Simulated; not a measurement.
The calculation used DFT PBE, scalar-relativistic, plane waves, PAW. Settings: cutoff 420 eV, Γ-centred meshes spaced at most about 0.3 Å⁻¹, and about 0.25 Å⁻¹ or finer for metals (2π included), Gaussian smearing. No spin polarisation.

Temperature and zero-point effects are left out.

Two forms of LiHf2O2 were relaxed alike.

A.

```
CELL_PARAMETERS angstrom
6.25553 0.00000 0.00000
0.00000 6.25553 0.00000
0.00000 0.00000 4.00122
ATOMIC_POSITIONS crystal
Li 0.00000 0.00000 0.00000
Li 0.50000 0.50000 0.00000
Hf 0.32109 0.82109 0.50000
Hf 0.82109 0.67891 0.50000
Hf 0.17891 0.32109 0.50000
Hf 0.67891 0.17891 0.50000
O 0.29020 0.79020 0.00000
O 0.79020 0.70980 0.00000
O 0.20980 0.29020 0.00000
O 0.70980 0.20980 0.00000
```

B.

```
CELL_PARAMETERS angstrom
-1.91690 1.91690 5.06579
1.91690 -1.91690 5.06579
1.91690 1.91690 -5.06579
ATOMIC_POSITIONS crystal
Li 0.00000 0.00000 0.00000
Hf 0.35115 0.35115 0.00000
Hf 0.64885 0.64885 0.00000
O 0.75000 0.25000 0.50000
O 0.25000 0.75000 0.50000
```

Question: Which form is favoured at zero pressure, and by what margin per atom?

Answer: B is lower, by 44 meV/atom. A has space group P4/mbm (No. 127), 15.7 Å³/atom and no gap on its mesh; B has space group I4/mmm (No. 139), 14.9 Å³/atom and no gap. Counting O atoms around Hf and Li (those within 1.25 times the shortest such distance or 1.15 times the sum of covalent radii; the shortest distance is added where it is long for a bond), A has Li 4, Hf 2 and B has Li 8 from 3.2 Å, Hf 4. The denser one is the lower, and pressure would at first widen the difference. In A, Li is surrounded by 4 O at 2.24 Å and 8 Hf at 3.05 Å; Hf is surrounded by 2 O at 2.02 Å, 4 Li at 3.05 Å and 5 Hf at 3.17–3.25 Å; O has 2 Hf at 2.02 Å and 2 Li at 2.24 Å. In B, around Li lie 8 Hf at 3.10 Å, 8 O at 3.18 Å and 2 Hf at 3.56 Å; around Hf lie 4 O at 2.17 Å, 1 Hf at 3.02 Å, 4 Li at 3.10 Å, 4 Hf at 3.40 Å and 1 Li at 3.56 Å; around O lie 4 Hf at 2.17 Å, 4 O at 2.71 Å and 4 Li at 3.18 Å. Both come from invented guesses.

These runs have no spin–orbit coupling, which can matter for Hf. In I4/mmm an odd number of electrons in the primitive cell allows no gap without spin; a larger cell or a magnetic state could open one. A magnetic state wasn't ruled out in cells without spin, among them I4/mmm. Cells relaxed within their symmetry can be saddle points.
